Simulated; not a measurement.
Zincblende YP, relaxed with r2SCAN in a plane-wave code: it is cubic, F-43m (No. 216); a = 6.290 Å in the conventional setting, 31.10 Å³ an atom. Y is surrounded by 4 P at 2.72 Å; P is surrounded by 4 Y at 2.72 Å. The cell was then strained (x, y and z are the cube axes), with the atoms relaxed again; stress is positive in compression. The cell comes from a prototype generator: it can be a known phase or a hypothetical one. Spin polarisation is off.

- Isotropic +2.01 % on every length: the pressure changes by -3.14 GPa, and the HSE06 gap (X) goes from 2.373 to 2.426 eV.
- Epitaxial strain of +0.93 % in the (001) plane: the free normal strain is -1.68 % and the in-plane stress changes by -0.18 GPa.

**What bulk modulus does the isotropic step give?** Δ ln V = 3 ln(1.0201) = +0.0597, so B ≈ −ΔP/Δ ln V = 53 GPa.

**Give the volume deformation potential of that gap and its pressure coefficient.** a_V = ΔE_g/Δ ln V = (+0.053)/(+0.0597) = +0.89 eV; dE_g/dP = −a_V/B = -17 meV/GPa, with HSE06's gap and r2SCAN's modulus.

**What do the film's normal strain and stress say about the elastic constants?** ε⊥/ε∥ = (-0.0168)/(+0.0093) = -1.81, which linear elasticity sets to −2C₁₂/C₁₁. The biaxial modulus is M = −Δσ/ε∥ = 19 GPa.

**How much elastic energy does the film store, with 31.10 Å³ an atom?** u = M ε∥² = −Δσ ε∥ = +0.18 × (+0.0093) = 0.0017 GPa, and 1 GPa Å³ is 6.2415 meV: 0.32 meV an atom. The total energies of the two runs differ by 0.40 meV an atom.

Where an edge lies off the special points, it is a point of the mesh or the k point where a search put PBE's edge or least direct gap, reused for the other functionals, whose own edges may lie a little apart.

The meshes of the hybrids are coarse, so their gaps aren't converged to the digits shown.

Wall time of the runs with 2 atoms in the input: r2SCAN single point (3 runs), 2.4 to 4.9 s each; HSE06 single point (2 runs), 33 to 78 s each. They ran on 4 threads of Intel Xeon at 2.5 GHz (Skylake/Cascade Lake), where recorded. Launch command of the longest: `dft run input.yaml --threads 4 --pin off --max-ram 4608MiB --backend cpu --events-out ev --progress --plain --runs-dir out`. Each time covers all that its run computed. Some hosts were shared, so the times are rough. The program was a development build.
